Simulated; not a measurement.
**Ta₂O₅ at a changed volume — field gradients at the nuclei**

The cell is a COD entry, relaxed with PBE at fixed cell and then changed (volume scaled by 1.02, ions relaxed).

```
CELL_PARAMETERS angstrom
3.70135 0.00000 0.00000
0.00000 6.25817 0.00000
0.00000 0.00000 7.84562
ATOMIC_POSITIONS crystal
Ta 0.50000 0.50000 0.50000
Ta 0.50000 0.50000 0.00000
Ta 0.00000 0.00000 0.50000
Ta 0.00000 0.00000 0.00000
O 0.99879 0.67826 0.50000
O 0.00121 0.32174 0.50000
O 0.00121 0.67826 0.00000
O 0.99879 0.32174 0.00000
O 0.50000 0.50000 0.75000
O 0.50000 0.50000 0.25000
O 0.50000 0.00000 0.50000
O 0.50000 0.00000 0.00000
O 0.00000 0.00000 0.75000
O 0.00000 0.00000 0.25000
```

Atoms are numbered from 1 in the order listed; like atoms form one site, named after its first atom.

All values are calculated (DFT, PBE, plane waves and PAW, scalar-relativistic, 420 eV cutoff, Γ-centred 7×4×3 k-points, Fermi–Dirac smearing 0.02 eV), not measured.

C_Q = eQV_zz/h, which is 24.18 MHz for Q = 1 b and V_zz = 10²¹ V/m²; η = (V_xx − V_yy)/V_zz. Directions are in the Cartesian axes of the cell vectors above, for the atom listed; none is given where the gradient is under 0.02 or η is above 0.95.

(1) Give the quadrupolar parameters of the distinct sites.

Answers

(1) 

```tsv
site	first atom	first shell	V_zz (10²¹ V/m²)	η	direction of V_zz (x, y, z)
Ta1	1	6 O at 1.96–2.16 Å	70.5	0.74	-0.01 1.00 0.00
Ta3	3	6 O at 1.85–2.01 Å	46.1	0.96	–
O5	5	3 Ta at 2.01–2.16 Å	6.37	0.58	1.00 0.00 0.00
O9	9	2 Ta at 1.96 Å, angle 180°	-2.80	0.56	1.00 0.00 0.00
O11	11	2 Ta at 1.85 Å, angle 180°	6.80	0.03	0.00 1.00 0.00
O13	13	2 Ta at 1.96 Å, angle 180°	-2.51	0.02	1.00 0.00 0.00
```

This high-symmetry form of Ta2O5 is unstable when cold, to bending of the straight metal–oxygen–metal chains of this idealised model. The symmetry of the cell holds that distortion back, wholly or in part, and it would change the field gradients, the more the larger the distortion. Without spin–orbit coupling the gradients at and beside Ta can be off by some per cent, at some sites by more. With these PAW files V_zz is typically within 2 to 3 % of all-electron values, but misses above 10 % occur on Ta. With a gap of 0.4 eV on this mesh, the gradients can still move by some per cent as the k-mesh gets denser. Where η is near 1 the sign of V_zz means little.

The run behind this (14 atoms in its input) took 11 s (wall time) on 4 threads of Arm Neoverse V1, with a peak memory of 0.74 GiB. Command: `dft run input.yaml --threads 4 --pin off --max-ram 8192MiB --backend cpu --events-out ev --progress --plain --runs-dir out`. The host was shared, and the program was a development build.
